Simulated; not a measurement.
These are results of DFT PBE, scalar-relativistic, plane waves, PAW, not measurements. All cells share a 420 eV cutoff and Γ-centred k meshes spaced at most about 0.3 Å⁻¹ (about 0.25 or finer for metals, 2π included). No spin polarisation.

These are static total energies at zero pressure.

**Question.** Order these relaxed structures of Li3B2 by energy, lowest first, with the energy over the lowest of them.
1.

```
CELL_PARAMETERS angstrom
5.00939 0.00000 0.00000
-2.50469 4.33826 0.00000
0.00000 0.00000 3.11477
ATOMIC_POSITIONS crystal
Li 0.50000 0.00000 0.50000
Li 0.00000 0.50000 0.50000
Li 0.50000 0.50000 0.50000
B 0.00000 0.00000 0.00000
B 0.00000 0.00000 0.50000
```

2.

```
CELL_PARAMETERS angstrom
-1.10272 1.10272 9.43452
1.10272 -1.10272 9.43452
1.10272 1.10272 -9.43452
ATOMIC_POSITIONS crystal
Li 0.00000 0.00000 0.00000
Li 0.82168 0.82168 0.00000
Li 0.17832 0.17832 0.00000
B 0.59195 0.59195 0.00000
B 0.40805 0.40805 0.00000
```

**Answer.** 1 (0 meV/atom), 2 (319 meV/atom). Forms: cell 1 P6/mmm; cell 2 I4/mmm. Counting B atoms around Li (those within 1.25 times the shortest such distance or 1.15 times the sum of covalent radii; a plus sign parts nearer from farther groups; the shortest distance is added where it is long for a bond; a slash parts the counts of unlike sites): cell 1 has Li 2+4 from 2.5 Å; cell 2 has Li 4/8. Cell 1 holds B–B chains (shortest 1.56 Å); in cell 2 the shortest B–B distance is 2.21 Å, near bonding range too. Origin: cell 1, invented; cell 2, invented, then shaken at random and relaxed again. The lowest form computed isn't among them: it has space group Cmmm (No. 65), 12.4 Å³/atom and lies 265 meV/atom below the best shown. Even the lowest of the cells shown lies +0.19 eV/atom against the elements.

Cells relaxed within their symmetry can be saddle points. Some types were kept out of the candidates beforehand, so the set may lack a known form.
